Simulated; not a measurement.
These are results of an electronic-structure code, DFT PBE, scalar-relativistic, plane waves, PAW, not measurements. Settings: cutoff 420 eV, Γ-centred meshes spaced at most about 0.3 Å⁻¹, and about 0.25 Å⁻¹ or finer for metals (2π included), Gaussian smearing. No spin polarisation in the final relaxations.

All energies are static (0 K, no zero-point motion).

Two forms of Ge2Pt3 were relaxed alike.

A.

```
CELL_PARAMETERS angstrom
4.67572 0.00000 0.00000
0.00000 4.67572 0.00000
0.00000 0.00000 4.67572
ATOMIC_POSITIONS crystal
Ge 0.00000 0.00000 0.00000
Ge 0.50000 0.50000 0.50000
Pt 0.00000 0.50000 0.50000
Pt 0.50000 0.00000 0.50000
Pt 0.50000 0.50000 0.00000
```

B.

```
CELL_PARAMETERS angstrom
3.85799 0.00000 0.00000
0.00000 3.85799 0.00000
0.00000 0.00000 6.24662
ATOMIC_POSITIONS crystal
Ge 0.00000 0.00000 0.71587
Ge 0.50000 0.50000 0.27444
Pt 0.50000 0.00000 0.97450
Pt 0.00000 0.50000 0.97450
Pt 0.00000 0.00000 0.33068
```

Task: Which would you expect to be lower, and how large is the difference?

Result: B is lower, by 0.80 eV/atom. A has space group Pm-3m (No. 221), 20.4 Å³/atom and no gap on its mesh; B has space group P4mm (No. 99), 18.6 Å³/atom and no gap. Counting Ge atoms around Pt (those within 1.25 times the shortest such distance or 1.15 times the sum of covalent radii, 1.27 where that leaves under three; a plus sign parts nearer from farther groups; a slash parts the counts of unlike sites), A has Pt 2 and B has Pt 4/1+4. The denser one is the lower, and pressure would at first widen the difference. In A, Ge on its first site has 12 Pt at 3.31 Å; Ge on its second site is surrounded by 6 Pt at 2.34 Å; around Pt lie 2 Ge at 2.34 Å, 4 Ge at 3.31 Å and 8 Pt at 3.31 Å. In B, around Ge on its first site lie 5 Pt at 2.41–2.52 Å; Ge on its second site is surrounded by 8 Pt at 2.69–2.75 Å; Pt on a site of symmetry 2mm is surrounded by 2 Ge at 2.52 Å, 2 Ge at 2.69 Å, 4 Pt at 2.73 Å and 2 Pt at 2.94 Å; 1 more site not described. Both come from invented guesses. The part of the Crystallography Open Database at hand lists Ge2Pt3 in space group No. 62, which no cell shown has.

These runs have no spin–orbit coupling, which can matter for Pt. Cells relaxed within their symmetry can be saddle points.

Cost: of two of the runs behind this (PBE cell relaxation; inputs of 5 atoms), the shorter took 85 s of wall time and the longer 5.4 min, on one thread of Intel Xeon at 2.5 GHz (Skylake/Cascade Lake). Launch command: `dft run input.yaml --threads 1 --pin off --max-ram 2560MiB --backend cpu --events-out ev --progress --plain --runs-dir out`. The hosts were shared, and the program was a development build.
